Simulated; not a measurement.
CuSe under compression: one row to predict

The cell was reached from a generator's guess, though it ends in a space group that the Crystallography Open Database lists for this formula.

These are results of DFT PBE, scalar-relativistic, plane waves, PAW, not measurements. The final run on the 4-atom cell used 420 eV, a Γ-centred 12×12×10 mesh, 0.10 eV smearing and no spin polarisation.

```yaml
crystal:
  lattice:
    - [3.86743, 0.00000, 0.00000]
    - [-1.93372, 3.34929, 0.00000]
    - [0.00000, 0.00000, 5.31077]
  atoms:
    - { symbol: Cu, position: [0.00000, 0.00000, 0.00000] }
    - { symbol: Cu, position: [0.00000, 0.00000, 0.50000] }
    - { symbol: Se, position: [0.33333, 0.66667, 0.75000] }
    - { symbol: Se, position: [0.66667, 0.33333, 0.25000] }
```

The cell was set to several volumes, with shape and atoms relaxed at each where symmetry leaves them free. Pressure is positive in compression, and energies count from the lowest row. No row has a gap on its mesh.

| row | V (Å³/atom) | P (GPa) | ΔE (meV/atom) |
| --- | --- | --- | --- |
| 1 | 15.134 | 15.65 | 88.8 |
| 2 | 15.650 | ? | ? |
| 3 | 16.166 | 6.46 | 19.5 |
| 4 | 16.682 | 2.95 | 4.6 |
| 5 | 17.198 | 0.01 | 0.0 |
| 6 | 17.714 | -2.47 | 4.1 |
| 7 | 18.230 | -4.54 | 15.6 |
| 8 | 18.918 | -6.77 | 40.1 |

Task: Find B = −V·ΔP/ΔV from rows 4 and 6 and from rows 1 and 3, and from the two its slope B′ and its value B0 at zero pressure.

Result: Rows 4 and 6 give −(16.682 + 17.714)/2 × (-2.47 − (2.95))/(17.714 − 16.682) = 90.3 GPa at a mean pressure of 0.24 GPa. Rows 1 and 3 give −(15.134 + 16.166)/2 × (6.46 − (15.65))/(16.166 − 15.134) = 139.4 GPa at a mean pressure of 11.05 GPa. So B′ = (139.4 − 90.3)/(11.05 − (0.24)) = 4.54 and B0 = 90.3 − 4.54 × (0.24) = 89.2 GPa. A third-order Birch–Murnaghan fit to all the energies gives B0 = 89.7 GPa and B′ = 4.9.

Task: Estimate the pressure and energy of row 2.

Result: From row 5, V0 = 17.198 × (1 + (0.01)/89.2) = 17.200 Å³/atom. Murnaghan's form P = (B0/B′)·[(V0/V)^B′ − 1] gives (89.2/4.54) × [(17.200/15.650)^4.54 − 1] = 10.52 GPa; the computed pressure is 10.65 GPa, so the estimate is off by -0.13 GPa. The work of compression from row 3, with the mean of the two pressures, gives ΔE = 19.5 + (10.52 + 6.46)/2 × (16.166 − 15.650)/160.2 × 1000 = 46.8 meV/atom (1 eV/Å³ = 160.2 GPa); the computed value is 46.8 meV/atom.

No Hubbard U is applied to the 3d shell of Cu. All volumes keep the k mesh of the relaxed cell. A structure relaxed within its symmetry needn't be a true minimum.

Wall times with 4 atoms in the input, where recorded: PBE cell relaxation, 39 s; PBE fixed-volume relaxation (7 runs), 36 to 77 s each. They ran on one thread of Arm Neoverse V1. Launch command: `dft run input.yaml --threads 1 --pin off --max-ram 3072MiB --backend cpu --events-out ev --progress --plain --runs-dir out`. The times give a sense of scale, and aren't a controlled comparison. The hosts were shared, so the times are rough. The program was a development build.
